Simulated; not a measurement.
What settings do to one calculation: Ga started on a Mo site in 1H monolayer MoS2, 12 atoms, charge 0

unnamed code (PAW, plane waves), atoms fixed. The base input:

```yaml
crystal:
  lattice:
    - [6.281096, 0.000000, 0.000000]
    - [-3.140548, 5.439589, 0.000000]
    - [0.000000, 0.000000, 18.000000]
  atoms:
    - { symbol: Ga, position: [0.164210, 0.333904, 0.498303], spin: 0.143 }
    - { symbol: Mo, position: [0.173227, 0.839449, 0.499650] }
    - { symbol: Mo, position: [0.666424, 0.335985, 0.499949] }
    - { symbol: Mo, position: [0.672591, 0.835375, 0.500456] }
    - { symbol: S, position: [0.337059, 0.170232, 0.587310], spin: 0.143 }
    - { symbol: S, position: [0.339281, 0.665319, 0.584775], spin: 0.143 }
    - { symbol: S, position: [0.832268, 0.169996, 0.585466], spin: 0.143 }
    - { symbol: S, position: [0.830001, 0.665500, 0.586405] }
    - { symbol: S, position: [0.336345, 0.173123, 0.413584], spin: 0.143 }
    - { symbol: S, position: [0.333252, 0.661575, 0.412790], spin: 0.143 }
    - { symbol: S, position: [0.838999, 0.167681, 0.412446], spin: 0.143 }
    - { symbol: S, position: [0.839735, 0.669467, 0.412752] }
kpoints:
  mp_grid: { grid: [2, 2, 1] }
hamiltonian:
  xc: pbesol
magnetization:
  spin_polarized: true
scf:
  occupations: { method: fermi_dirac, width: 0.01 }
output:
  forces: true
  eigenvalues: true
  stress: true
  populations: true
```

Command:

```sh
dft run in.yaml --threads 7 --pin off --max-ram 13300MiB --runs-dir r --events-out ev --progress --plain
```

It converged in 19 iterations and 6.9 s of wall time on 7 threads of a Neoverse-V2 processor, on a host shared with other runs; peak host memory 1.8 GiB; largest force component 0.88 eV/Å, pressure 1.46 GPa. The cutoff was the default, 420 eV. The base isn't a converged reference: it has few k points, and its atoms are unrelaxed. Each run below changes the keys shown and caps the iterations.

| run | changed | ending | iterations | free energy less the base (meV per atom) | rms change of forces (eV/Å) | change of pressure (GPa) | wall time (s, shared host) |
| --- | --- | --- | --- | --- | --- | --- | --- |
| 1 | ecutwfc 240 eV, width 0.2 eV, max_iter 100 | converged | 13 | 413.2 | 0.176 | 0.05 | 2.6 CPU |
| 2 | mixing algorithm linear, mixing beta 1.0, max_iter 100 | refused | – | – | – | – | – |
| 3 | xc revpbe, max_iter 80 | converged | 19 | other zero | 0.412 | 2.09 | 6.1 CPU |
| 4 | xc_grid 3 (2 is the default), max_iter 14 | not converged | – | – | – | – | – |
| 6 | occupations gaussian, n_extra_bands 4, max_iter 90 | converged | 19 | 0.2 | 0.027 | 0.01 | 5.8 CPU |
| 7 | initial_magnetization 2, mixing beta 1.5, max_iter 60 | refused | – | – | – | – | – |
| 8 | dr2_threshold 0.01, width 0.001 eV, max_iter 90 | converged | 9 | 0.2 | 0.063 | 0.01 | 4.2 CPU |

«Other zero»: another functional, charge or dispersion term moves the zero of energy, so the difference says nothing of accuracy.

Runs lost to time or memory, or doubtful for a known weakness of the program, are left out.

Task: Which changes leave the result alone, and which of the same physical model moves the forces most?

Result: None leaves the forces within 0.002 eV/Å. Run 1 (ecutwfc 240 eV, width 0.2 eV, max_iter 100) moves them most among the runs with the same functional, charge and dispersion term, by 0.176 eV/Å.

Task: Why did some runs give no result?

Result: - run 2: YAML parse error: error: line 28 column 33: unknown variant `linear`, expected one of auto, anderson, broyden, msr1
- run 4: did not converge after 14 iterations: dr2 = 2.09e-7 (threshold 1.00e-7), under the density mixer `msr1`, which `scf.mixing.algorithm: auto` chose by the deck's other keys (type `scf.mixing.algorithm: msr1` to keep it);
- run 7: invalid value for `scf.mixing.beta`: must be finite and in (0, 1]; got 1.5
